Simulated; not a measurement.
# NiS2: one candidate of a structure search, part 2 of 2

Where does this trial cell of NiS2 go when cell and atoms are let free?

DFT PBE, scalar-relativistic, plane waves, PAW. Earlier steps stand in the parts before.

## 4. Full relaxation

The end of the coarse run is made exact in the group found at a tolerance of 0.06 Å and reduced to its primitive cell.

input.yaml reads:

```yaml
crystal:
  lattice:
    - [0.0, 2.8468277431, 2.8468277431]
    - [2.8468277431, 0.0, 2.8468277431]
    - [2.8468277431, 2.8468277431, 0.0]
  atoms:
    - { symbol: Ni, position: [0.0, 0.0, 0.0], spin: 0.54 }
    - { symbol: S, position: [0.25, 0.25, 0.25] }
    - { symbol: S, position: [0.75, 0.75, 0.75] }
basis:
  ecutwfc: 420
kpoints:
  mp_grid: { grid: [14, 14, 14] }
hamiltonian:
  xc: pbe
scf:
  occupations: { method: gaussian, width: 0.1 }
output:
  forces: true
  stress: true
  eigenvalues: true
  populations: true
  write_density: true
  write_potential: true
  elf: true
  volumetric_format: npy
magnetization:
  spin_polarized: true
relax:
  adjacent_minimum: "off"
  f_tol: 0.01
  max_steps: 80
  cell: { stress_tol: 0.05 }
```

Started as:

```bash
$ dft run input.yaml --threads 1 --pin off --max-ram 2048MiB --backend cpu --events-out ev --progress --plain --runs-dir out
```

The program printed:

```text
Warning: RAYON_NUM_THREADS=1 ignored (pool sized by the plan → 1); use --threads N
Engine: dft, aarch64-unknown-linux-gnu
Pseudopotentials: kind: paw
Pseudopotential: Ni, paw, valence charge 18, recommended cutoff 420 eV (normal), Ni.paw
Pseudopotential: S, paw, valence charge 6, recommended cutoff 420 eV (normal), S.paw
Functional definition: PBE
  parameter kappa = 0.804
  parameter beta = 0.06672455060314922
  exchange = pbe_x(kappa = kappa, mu = beta*pi^2/3)
  correlation = pbe_c(beta = beta)
Crystal: 3 atoms, lattice volume = 46.144 Å³
Basis set: ecut = 420 eV, 893 PW (Γ), exchange–correlation on 54×54×54 points (8 copies of the dense FFT grid, shifted against one another)
Bands: 20, of which v1, the nominal top of the filled ones, is band 15 counted from 1 (14 counted from 0)
Symmetry: 48 space group operations
Space group: Fm-3m (ITA 225), of the structure as read, at distance tolerance 3.6e-5 Å
Magnetic group: BNS 225.116 (UNI 1618), of the structure as read, at distance tolerance 3.6e-5 Å
k-points: 104 of 2744
Non-local potential: Ni, projectors of the file, l = 0: 3, l = 1: 2, l = 2: 3, l = 3: 1
Non-local potential: S, projectors of the file, l = 0: 2, l = 1: 2, l = 2: 2
PAW form: soft (Blöchl's): semilocal exchange-correlation on the pseudo side does not see the compensation charge
PAW one-centre angular grid: Ni, 590 points (default); XC on 64 Gauss nodes
PAW one-centre angular grid: S, 110 points (default); XC on 64 Gauss nodes
Initial density: superposition of atomic densities (chi_scale 0.1, normalization cell, long waves kept (reshape's long-wave potential 0.00 eV rms))
Starting moments: Σ|m| = 0.54 μB on 1 of 3 sites
Initial wavefunctions: pseudopotential atomic-orbital guess
Functional: x = pbe(κ = 0.804, μ = 0.2195149727645171), c = pbe(β = 0.06672455060314922)
SCF iter   1: F=—  HF=-7641.583686 eV  |F-HF|=—  |Δ(HF+E_count)|=         —  Δρ=2.79e-2 (↑2.79e-2 ↓2.75e-2)  dr2=1.36e0  dr2_m=1.64e-2  M=0.607 μB ∫|m|=0.624 μB  β_m=0.30  ethr=3.10e-3  ⟨swp⟩=5.1  Hψ=18762  notcnv=0
Mixer restart at iter 1: flushing history
preconditioner: auto → Kerker (q_TF=auto, 2.539 Å⁻¹)  [metal: Δε(μ)=0.017 eV  Ē_g=9.014 eV  σ=0.100 eV  W_gap=0.10  n_scr=14 (ndim 8)  ℏωp=25.6 eV  f_vac=0.005  D(μ)=2.26/eV (n_scr^D=14)]
spin=Collinear: Kerker preconditioning applied to the charge; magnetization (m = ρ↑ − ρ↓) channel mixes plain (no charge-response kernel on spin).
SCF iter   2: F=—  HF=-7642.477107 eV  |F-HF|=—  |Δ(HF+E_count)|=   8.93e-1  Δρ=1.81e-2 (↑1.55e-2 ↓1.81e-2)  dr2=6.20e-1  dr2_m=8.03e-3  M=0.614 μB ∫|m|=0.636 μB  β_m=0.51  ethr=3.10e-3  ⟨swp⟩=2.7  Hψ=7758  notcnv=0  defer=96
SCF iter   3: F=—  HF=-7643.216223 eV  |F-HF|=—  |Δ(HF+E_count)|=   7.39e-1  Δρ=2.08e-2 (↑1.69e-2 ↓2.08e-2)  dr2=7.83e-1  dr2_m=2.01e-3  M=0.617 μB ∫|m|=0.652 μB  β_m=0.46  ethr=2.07e-3  ⟨swp⟩=2.5  Hψ=5824  notcnv=0  defer=102
SCF iter   4: F=—  HF=-7643.113941 eV  |F-HF|=—  |Δ(HF+E_count)|=   1.02e-1  Δρ=1.04e-2 (↑1.04e-2 ↓7.26e-3)  dr2=5.45e-2  dr2_m=2.82e-3  M=0.630 μB ∫|m|=0.676 μB  β_m=0.65  ethr=2.07e-3  ⟨swp⟩=2.7  Hψ=8193  notcnv=0  defer=108
SCF iter   5: F=—  HF=-7643.235447 eV  |F-HF|=—  |Δ(HF+E_count)|=         —  Δρ=5.09e-3 (↑5.09e-3 ↓3.79e-3)  dr2=2.12e-2  dr2_m=2.29e-4  M=0.623 μB ∫|m|=0.666 μB  β_m=0.65  ethr=1.82e-4  ⟨swp⟩=2.1  Hψ=9503  notcnv=0  defer=105
Mixer restart at iter 5: flushing history
SCF iter   6: F=—  HF=-7643.251624 eV  |F-HF|=—  |Δ(HF+E_count)|=   1.62e-2  Δρ=2.04e-3 (↑1.87e-3 ↓2.04e-3)  dr2=6.61e-3  dr2_m=5.95e-6  M=0.625 μB ∫|m|=0.667 μB  β_m=0.60  ethr=7.07e-5  ⟨swp⟩=2.0  Hψ=8000  notcnv=0  defer=105
SCF iter   7: F=—  HF=-7643.249423 eV  |F-HF|=—  |Δ(HF+E_count)|=   2.20e-3  Δρ=3.30e-3 (↑2.67e-3 ↓3.30e-3)  dr2=1.18e-2  dr2_m=4.85e-5  M=0.627 μB ∫|m|=0.670 μB  β_m=0.52  ethr=2.20e-5  ⟨swp⟩=2.0  Hψ=7677  notcnv=0  defer=105
SCF iter   8: F=—  HF=-7643.251788 eV  |F-HF|=—  |Δ(HF+E_count)|=   2.36e-3  Δρ=9.10e-4 (↑5.06e-4 ↓9.10e-4)  dr2=9.21e-4  dr2_m=9.36e-5  M=0.631 μB ∫|m|=0.674 μB  β_m=0.81  ethr=2.20e-5  ⟨swp⟩=2.4  Hψ=7923  notcnv=0  defer=104
SCF iter   9: F=—  HF=-7643.252172 eV  |F-HF|=—  |Δ(HF+E_count)|=   3.85e-4  Δρ=7.27e-4 (↑5.26e-4 ↓7.27e-4)  dr2=6.32e-4  dr2_m=4.78e-6  M=0.631 μB ∫|m|=0.674 μB  β_m=0.91  ethr=3.07e-6  ⟨swp⟩=2.1  Hψ=6255  notcnv=0  defer=104
SCF iter  10: F=—  HF=-7643.252275 eV  |F-HF|=—  |Δ(HF+E_count)|=   1.03e-4  Δρ=3.24e-4 (↑3.23e-4 ↓3.24e-4)  dr2=1.67e-4  dr2_m=3.70e-8  M=0.631 μB ∫|m|=0.674 μB  β_m=0.95  ethr=2.11e-6  ⟨swp⟩=1.6  Hψ=4507  notcnv=0  defer=104
SCF iter  11: F=—  HF=-7643.252287 eV  |F-HF|=—  |Δ(HF+E_count)|=   1.12e-5  Δρ=6.25e-5 (↑6.25e-5 ↓1.85e-5)  dr2=2.84e-6  dr2_m=2.47e-7  M=0.631 μB ∫|m|=0.674 μB  β_m=0.98  ethr=5.57e-7  ⟨swp⟩=2.2  Hψ=5430  notcnv=0  defer=104
SCF iter  12: F=—  HF=-7643.252309 eV  |F-HF|=—  |Δ(HF+E_count)|=   2.26e-5  Δρ=1.45e-5 (↑9.01e-6 ↓1.45e-5)  dr2=3.06e-8  dr2_m=5.54e-8  M=0.632 μB ∫|m|=0.675 μB  β_m=0.99  ethr=9.48e-9  ⟨swp⟩=2.2  Hψ=6017  notcnv=0  defer=104
SCF iter  13: F=—  HF=-7643.252309 eV  |F-HF|=—  |Δ(HF+E_count)|=   6.54e-8  Δρ=2.06e-6 (↑1.42e-6 ↓2.06e-6)  dr2=8.52e-10  dr2_m=1.15e-9  M=0.632 μB ∫|m|=0.675 μB  β_m=0.99  ethr=1.02e-10  ⟨swp⟩=2.0  Hψ=6492  notcnv=0  defer=104
SCF iter  14: F=-7643.252309 eV  HF=-7643.252309 eV  |F-HF|=4.35e-9  |Δ(HF+E_count)|=   1.88e-9  Δρ=2.12e-6 (↑1.45e-6 ↓2.12e-6)  dr2=5.08e-9  dr2_m=4.77e-11  M=0.632 μB ∫|m|=0.675 μB  ethr=2.84e-12  ⟨swp⟩=6.4  Hψ=23263  notcnv=0
SCF 1 converged in 14 iterations: F = -7643.252309 eV  dr2 = 5.08e-9
relax step   1: F+E_penalty+E_count = -7643.25230938 eV  Δ(F+E_penalty+E_count) = +0.000e0 eV  max|allowed force component| = 2.467e-17 eV/Å  Δτ_max = 0.0000 Å  P = +0.380 GPa  Ω = 46.144 Å³  (14 SCF iters, dr2 threshold 1.00e-7 eV, accepted)
[... 14 lines left out ...]
relax step   2: F+E_penalty+E_count = -7643.25246369 eV  Δ(F+E_penalty+E_count) = -1.543e-4 eV  max|allowed force component| = 1.060e-16 eV/Å  Δτ_max = 0.0000 Å  P = +0.125 GPa  Ω = 46.252 Å³  energy of the carried Pulay correction = -1.569e-5 eV  (7 SCF iters, dr2 threshold 3.00e-7 eV, accepted)
[... 12 lines left out ...]
relax step   3: F+E_penalty+E_count = -7643.25247669 eV  Δ(F+E_penalty+E_count) = -1.300e-5 eV  max|allowed force component| = 4.260e-17 eV/Å  Δτ_max = 0.0000 Å  P = -0.001 GPa  Ω = 46.305 Å³  energy of the carried Pulay correction = -2.342e-5 eV  (8 SCF iters, accepted)
[... 11 lines left out ...]
relax step   4: F+E_penalty+E_count = -7643.25249776 eV  Δ(F+E_penalty+E_count) = -2.107e-5 eV  max|allowed force component| = 1.049e-16 eV/Å  Δτ_max = 0.0000 Å  P = -0.001 GPa  Ω = 46.305 Å³  stress off target by 1.01e-3 GPa  SCF on the basis re-selected at this cell (its energy is not comparable with the rows above)  (7 SCF iters)
basis re-selected at this cell: Δ(F+E_penalty+E_count) = -2.107e-5 eV, ΔP = -0.000 GPa vs the last step (what re-selecting the basis moved, of the pressure what is left beyond the Pulay correction that the steps carried, after the strain that the cell walked since its last selection, with what the two solves' SCF thresholds leave and, on support functions, any second-order correction that the steps lacked; it is no measure of the basis error at this ecutwfc). This SCF's stress stands 1.01e-3 GPa from its target on what of the cell is left free (relax.cell.stress_tol is 5.00e-2 GPa) and its largest allowed force component is 1.05e-16 eV/Å (relax.f_tol is 1.00e-2 eV/Å): within both
SCF converged after 7 iterations
Magnetization: 0.6331 μB (15.3165 up, 14.6835 down)
Absolute magnetization: 0.6767 μB (∫|ρ↑−ρ↓|, with the PAW one-centre terms)
Spin contamination: 0.0096 ħ² per cell (⟨S²⟩ above its minimum at these occupations)
Per-site moments (μB) at R_I (Å): [(0.4652695185933978, 1.0181729799130501), (0.06861374286852329, 1.0181729799130503), (0.06861374286852319, 1.0181729799130501)]
Free energy (F): -7643.252498 eV
Harris-Foulkes:  -7643.252498 eV  (|F-HF|=1.82e-12)
Internal energy: -7643.241578 eV  (E = F + TS)
E sigma→0 (E₀):  -7643.247038 eV
Entropy (-TS):   -0.010919 eV (-3.640 meV/atom)
Fermi energy:    10.671128 eV
--- Per-component energies (eV) ---
  E_band       = -385.448819
  E_kinetic    = 491.269748
  E_local      = -5033.953808  (includes V_loc(G=0)·N_el)
  E_nonlocal   = 699.435102
  E_hartree    = 2140.362644
  E_xc         = -276.785000
  E_vxc        = -281.378059  (∫ρ·V_xc dr)
  E_paw        = -2833.676229  (= ΣΔE_a)
  E_vpaw       = -541.547591  (= ΣTr[D̂ρ^β])
  E_aug_tail   = 0.000536  (compensation charges beyond the density's cutoff)
  E_ewald      = -2829.894571
  E_smearing   = -0.010919  (= −TS)
  E_closure    = 0.000000  (closes the sum)
  Σ components = -7643.252498   (vs F -7643.252498, Δ=0.00e0)
--- Forces (eV/Å), atoms counted from 1 ---
  atom   1  Ni     0.00000000    -0.00000000    -0.00000000
  atom   2  S     -0.00000000    -0.00000000    -0.00000000
  atom   3  S      0.00000000     0.00000000     0.00000000
  max |Σ_I F_I| component: 1.85e-17 eV/Å
--- Stress (GPa, compression-positive) ---
       -0.001005       0.000000      -0.000000
        0.000000      -0.001005       0.000000
       -0.000000       0.000000      -0.001005
  P = ⅓ Tr σ = -0.0010 GPa (-0.010 kbar)
--- Band table (eV; the first three rows and the last of 208) ---
  k-point 0 ↑: bands = ["-93.2905", "-53.6890", "-53.6890", "-53.6890", "-5.5144", "-0.0651", "4.9794", "4.9794", "4.9794", "8.2033", "8.2033", "9.9373", "9.9373", "9.9373", "10.2729", "10.2729", "10.2729", "14.3869", "14.3869", "14.3869"]
  k-point 1 ↑: bands = ["-93.2905", "-53.6891", "-53.6891", "-53.6891", "-5.4626", "-0.1828", "5.0055", "5.0055", "5.1031", "8.1566", "8.1566", "9.4972", "9.7823", "9.7823", "10.3352", "10.3352", "10.3891", "14.4858", "14.5323", "14.5323"]
  k-point 2 ↑: bands = ["-93.2905", "-53.6891", "-53.6891", "-53.6891", "-5.3086", "-0.5035", "5.0826", "5.0826", "5.4330", "8.0257", "8.0257", "8.7702", "9.4676", "9.4676", "10.2980", "10.4050", "10.4050", "14.7391", "14.9469", "14.9469"]
  k-point 103 ↓: bands = ["-92.7044", "-53.1197", "-53.1196", "-53.1195", "-2.9584", "-2.6214", "3.1849", "3.8676", "6.3910", "7.1488", "8.0083", "8.7221", "8.9521", "9.7931", "10.2535", "11.7345", "12.7395", "14.7883", "16.4769", "19.5374"]
--- Relaxed structure (3 steps of the walk, 3 accepted, 1 SCFs on fresh bases) ---
  F+E_penalty+E_count = -7643.25249776 eV   max|allowed force component| = 1.049e-16 eV/Å   (the final SCF, on the basis selected at the relaxed cell)
  cell:  # Å, volume = 46.3053 Å³
    - [-4.219604964741661e-34, 2.8501451831971054, 2.8501451831971054]
    - [2.8501451831971054, -4.378835340769648e-34, 2.8501451831971054]
    - [2.8501451831971054, 2.8501451831971054, 7.643058049343386e-35]
  atoms:
    - { symbol: Ni, position: [2.70137358422396e-35, -3.2533934036088556e-35, 6.929610498661461e-36] }
    - { symbol: S, position: [0.25, 0.25, 0.25] }
    - { symbol: S, position: [0.7500000000000001, 0.7500000000000001, 0.7500000000000001] }
--- Löwdin populations: 3 sites ---
  site symbol       q [e]    m [muB]
     0     Ni     17.3204     0.4260
     1      S      6.1997     0.1083
     2      S      6.1997     0.1083
  spilling = 0.009338 (of n_electrons = 30.000000)
```

Run time: 57 s. Hardware: 1 thread of Arm Neoverse V1, shared host; peak memory 0.45 GiB.

Step by step:

```
step  energy from step 1 (eV/cell)  largest force component (eV/Å)  pressure (GPa)  volume (Å³)
   1                        0.0000                          0.0000            0.38        46.14
   2                       -0.0002                          0.0000            0.13        46.25
   3                       -0.0002                          0.0000            0.00        46.31
   4                       -0.0002                          0.0000            0.00        46.31
```

Step 1 is the start. Step 4 repeats the geometry before it on a plane-wave basis chosen anew for that cell, so its energy need not be comparable with the rows above.

Lengths and angles in the start's conventional setting:

|  | before | after | change |
| --- | --- | --- | --- |
| a (Å) | 5.694 | 5.700 | +0.1 % |
| b (Å) | 5.694 | 5.700 | +0.1 % |
| c (Å) | 5.694 | 5.700 | +0.1 % |
| volume (Å³/atom) | 15.38 | 15.44 | +0.4 % |
| shortest distance (Å) | 2.465 | 2.468 | +0.1 % |
| space group (0.01 Å) | Fm-3m | Fm-3m | same |

The run keeps the 48 symmetry operations of the start, so it could not have lowered the symmetry.

By site:

```csv
atom,moment in the atom's sphere (μB),Löwdin electrons
Ni1,0.47,17.32
S2,0.07,6.20
S3,0.07,6.20
```

The Löwdin counts miss 0.28 of the 30 electrons, which the atomic orbitals do not span, so they are no charges.

The maps below are laid out on this run's own conventional cell (a, b, c = 5.700, 5.700, 5.700 Å).

Density in a lattice plane of the grid's cell (edges 5.70 and 5.70 Å, at 0.250 of the third edge), which holds S.

Ten even steps from '0' (0.11 e/Å³) to '9' (1.12 e/Å³):
```
000012221000000012221000
001245554210001245554210
012589998521012589998521
014797579741014797579741
114894149841114894149841
014797579741014797579741
012589998521012589998521
001245554210001245554210
000012221000000012221000
000001110000000001110000
000012221000000012221000
001245554210001245554210
012589998521012589998521
014797579741014797579741
114894149841114894149841
014797579741014797579741
012589998521012589998521
001245554210001245554210
000012221000000012221000
000001110000000001110000
```
Columns run along the first of these edges and rows up along the second, over one cell in 24 and 20 even steps from the bottom left corner. Atoms in the plane (fractional): S at (0.25, 0.25), S at (0.75, 0.75), S at (0.25, 0.75), S at (0.75, 0.25).

ELF in the same plane.

Ten even steps from ' ' (0.02) to '@' (0.84):
```
....::--==++++++==--::......::--==++++++==--::..
..::==##@@@@@@@@@@##==::..::==##@@@@@@@@@@##==::
..--##@@@@@@%%@@@@@@##--..--##@@@@@@%%@@@@@@##--
::==%%@@%%==::==%%@@%%==::==%%@@%%==::==%%@@%%==
::==%%@@##..  ::##@@%%==::==%%@@##::  ..##@@%%==
::==%%@@%%==::==%%@@%%==::==%%@@%%==::==%%@@%%==
..--##@@@@@@%%@@@@@@##--..--##@@@@@@%%@@@@@@##--
..::==##@@@@@@@@@@##==::..::==##@@@@@@@@@@##==::
....::--==++++++==--::......::--==++++++==--::..
........::::::::::..............::::::::::......
....::--==++++++==--::......::--==++++++==--::..
..::==##@@@@@@@@@@##==::..::==##@@@@@@@@@@##==::
..--##@@@@@@%%@@@@@@##--..--##@@@@@@%%@@@@@@##--
::==%%@@%%==::==%%@@%%==::==%%@@%%==::==%%@@%%==
::==%%@@##::  ..##@@%%==::==%%@@##..  ::##@@%%==
::==%%@@%%==::==%%@@%%==::==%%@@%%==::==%%@@%%==
..--##@@@@@@%%@@@@@@##--..--##@@@@@@%%@@@@@@##--
..::==##@@@@@@@@@@##==::..::==##@@@@@@@@@@##==::
....::--==++++++==--::......::--==++++++==--::..
........::::::::::..............::::::::::......
```
Columns run along the first of these edges and rows up along the second, over one cell in 24 and 20 even steps from the bottom left corner. Atoms in the plane (fractional): S at (0.25, 0.25), S at (0.75, 0.75), S at (0.25, 0.75), S at (0.75, 0.25).

Both are smooth fields of the valence electrons: close to the nuclei they are not physical.

Spin density (up less down) in a lattice plane of the grid's cell (edges 5.70 and 5.70 Å, at 0.250 of the third edge), which holds S.

Values in e/Å³, 12 rows by 12 columns:
```
0.00 0.00 0.01 0.01 0.01 0.00 0.00 0.00 0.01 0.01 0.01 0.00
0.00 0.01 0.02 0.02 0.02 0.01 0.00 0.01 0.02 0.02 0.02 0.01
0.00 0.01 0.02 0.00 0.02 0.01 0.00 0.01 0.02 0.00 0.02 0.01
0.00 0.01 0.02 0.02 0.02 0.01 0.00 0.01 0.02 0.02 0.02 0.01
0.00 0.00 0.01 0.01 0.01 0.00 0.00 0.00 0.01 0.01 0.01 0.00
0.00 0.00 0.00 0.00 0.00 0.00 0.00 0.00 0.00 0.00 0.00 0.00
0.00 0.00 0.01 0.01 0.01 0.00 0.00 0.00 0.01 0.01 0.01 0.00
0.00 0.01 0.02 0.02 0.02 0.01 0.00 0.01 0.02 0.02 0.02 0.01
0.00 0.01 0.02 0.00 0.02 0.01 0.00 0.01 0.02 0.00 0.02 0.01
0.00 0.01 0.02 0.02 0.02 0.01 0.00 0.01 0.02 0.02 0.02 0.01
0.00 0.00 0.01 0.01 0.01 0.00 0.00 0.00 0.01 0.01 0.01 0.00
0.00 0.00 0.00 0.00 0.00 0.00 0.00 0.00 0.00 0.00 0.00 0.00
```
Columns run along the first of these edges and rows up along the second, over one cell in 12 and 12 even steps from the bottom left corner. Atoms in the plane (fractional): S at (0.25, 0.25), S at (0.75, 0.75), S at (0.25, 0.75), S at (0.75, 0.25).

Maxima of ELF outside the ion cores: 0.88 on the S–Ni line, 0.8 Å from S.

## 5. Summary of results

What follows sums up all 2 parts. Changes of volume or cell count from the first structure of part 1.

| quantity | value |
| --- | --- |
| symmetry at the end (tolerance 0.05 Å) | space group Fm-3m (No. 225) |
| conventional cell | a = 5.700 Å, b = 5.700 Å, c = 5.700 Å, α = 90.00°, β = 90.00°, γ = 90.00° |
| volume | 15.44 Å³/atom |
| energy over the elements | +0.20 eV/atom |
| gap on the mesh | none (metal) |
| total moment | 0.63 μB/cell |

The space group Fm-3m (No. 225) is kept, and the volume per atom shrinks by 8.7 % from the first guess. With a positive formation energy it can't be a ground state. No finished test with a distortion of lower symmetry is shown, so the end may be a saddle point. With one magnetic atom in the cell only ferromagnetic order fits, and no U was applied, so an antiferromagnetic state was not tested. Without a U such compounds often come out metallic though many are antiferromagnetic insulators. Other magnetic orders were not searched.
